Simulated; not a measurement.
# Charge transition levels of a Te vacancy in rocksalt PbTe

Supercell of 63 atoms (a = 12.880 Å, b = 12.880 Å, c = 12.880 Å, α = 90.00°, β = 90.00°, γ = 90.00°), the single k point (¼, ¼, ¼) without its symmetry partners, the program with PAW and plane waves, without spin–orbit coupling. Each charge state was relaxed with PBEsol; where several starts ran, each row takes the lowest. The valence top and gap of the host come from its small cell on a dense mesh, with the band extrema sought between the mesh points, lined up by the mean potential. Energies hold the monopole and alignment terms (assumed dielectric constant 400) and put the Fermi level at the host's valence top.

PBEsol (host gap 0.64 eV):

```csv
charge,energy less that of q = +2 (eV),moment (μB),nearest atoms to the placed atom or the middle of the vacant sites (Å)
+2,0.000,0 (no spin),"Pb 3.38, Pb 3.39, Pb 3.39, Pb 3.39, Pb 3.39, Pb 3.40"
+1,0.502,1.0,"Pb 3.27, Pb 3.27, Pb 3.27, Pb 3.27, Pb 3.27, Pb 3.28"
0,0.814,0 (no spin),"Pb 2.85, Pb 2.86, Pb 2.90, Pb 3.31, Pb 3.32, Pb 3.32"
```

Task: Where do the PBEsol transition levels lie? A level (q/q′) is [E(q′) − E(q)]/(q − q′).

Result: Among the charges computed, from the valence top: (+2/0) at 0.41 eV. The state +1 is never the lowest among those computed.

A level within a few tenths of an eV of an edge may be shallow, or near the edge only because that functional's gap is too small. A cell of this size at one k point can't place a shallow carrier.

Each state relaxed from few starts and may have missed a lower structure; the structure can change with the charge, also beyond the atoms listed.

The alignment term reaches 0.53 eV here, and the levels are uncertain by a good part of that.

Spin–orbit coupling would shift the host's band edges by tenths of an eV or more.

The Te vacancy acts as a two-electron donor in these results, passing directly from +2 to neutral, with the singly charged state unstable against disproportionation. This inverted order suggests negative-U behaviour. Removing Te leaves Pb 6p orbitals pointing into the vacant site. When they are empty, the surrounding cations repel one another and sit farthest out, at 3.38–3.40 Å. One electron draws them in to about 3.27 Å, whereas two bring three Pb atoms to 2.85–2.90 Å and leave the other three near 3.3 Å. Pb–Pb bonding on this contracted side probably repays the cost of pairing the electrons, which strong dielectric screening keeps small.

Donor character fits the n-type conduction known for Te-poor PbTe, but the level lies too close to the conduction edge to tell a deep donor from a shallow one. Because the vacancy state probably shares the Pb 6p character of the conduction band, spin–orbit coupling should move both, so correcting the band edge alone would not settle the donor depth.

Wall times: PBEsol single point (5 runs), 1.6 to 18 s each on one NVIDIA GB200 or GB300 or H100 GPU, with 2 to 11 threads; PBEsol relaxation (3 runs, 63 atoms), 11 to 90 s each on one NVIDIA H100 GPU, with 11 threads. They ran on one NVIDIA GB200 or GB300 or H100 GPU, with 2 to 11 threads of AMD EPYC 7R13 or Arm Neoverse V2. Launch command of the longest: `dft run in.yaml --threads 11 --pin off --max-ram 161500MiB --runs-dir r --events-out ev --progress --plain --backend cuda --devices 0, --max-vram 75GiB`. The times give a sense of scale, and aren't a controlled comparison. The machines were shared, and the program was a development build.
